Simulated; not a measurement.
LiNbO3 — ¹⁷O NMR of the central transition

Cell: a COD entry, its atoms then relaxed with PBE in this cell.

Space group R3c:H (No. 161); a = 5.1502, c = 13.8653 Å, γ = 120.00°.

```
site  Wyckoff  site symmetry       x       y       z
  Li       6a             3.  0.0000  0.0000  0.7223
  Nb       6a             3.  0.0000  0.0000  0.0044
   O      18b              1  0.6771  0.7106  0.6080
```

One atom of each set is listed; the run and its k-mesh use a cell of 10 atoms with edges of 5.50, 5.50, 5.50 Å.

Level of theory: DFT, r2SCAN, plane waves and PAW, scalar-relativistic, 500 eV cutoff, Γ-centred 7×7×7 k-points, Fermi–Dirac smearing 0.02 eV.

¹⁷O has I = 5/2 and Q = -25.58 mb (Pyykkö 2018); at 18.8 T its Larmor frequency is ν₀ = 108.6 MHz. Only the quadrupole interaction is simulated: positions count from each site's isotropic chemical shift, and J coupling is left out, as are shift anisotropy and dipolar coupling, which fast spinning averages.

**Question.** What does the ¹⁷O spectrum (fast magic-angle spinning) show for each site?

**Answer.** 

| site | first shell | C_Q (MHz) | η | P_Q (MHz) | δ_QIS (ppm) | breadth (kHz) |
| --- | --- | --- | --- | --- | --- | --- |
| O | 2 Nb at 1.88–2.14 Å, 2 Li at 2.05–2.24 Å; also 1 Li at 3.31 Å | -1.30 | 0.88 | 1.45 | -1.08 | 0.262 |

δ_QIS = −(ν_Q²/30ν₀²)[I(I+1) − 3/4](1 + η²/3) × 10⁶ ppm with ν_Q = 3|C_Q|/[2I(2I−1)]; it falls as 1/B₀² in ppm, and the breadth as 1/B₀ in kHz.

Without spin–orbit coupling (the program notes it for Nb) the gradients can shift by some per cent, and by up to a factor of two, as the program warns.

Time and hardware: the run behind this (10 atoms in its input) took 15 s of wall time on 4 threads of Intel Xeon Platinum 8259CL (Skylake/Cascade Lake), with a peak memory of 0.9 GiB. Command: `dft run input.yaml --threads 4 --pin off --max-ram 8192MiB --backend cpu --events-out ev --progress --plain --runs-dir out`. The host was shared, so the time is rough. The program was a development build.
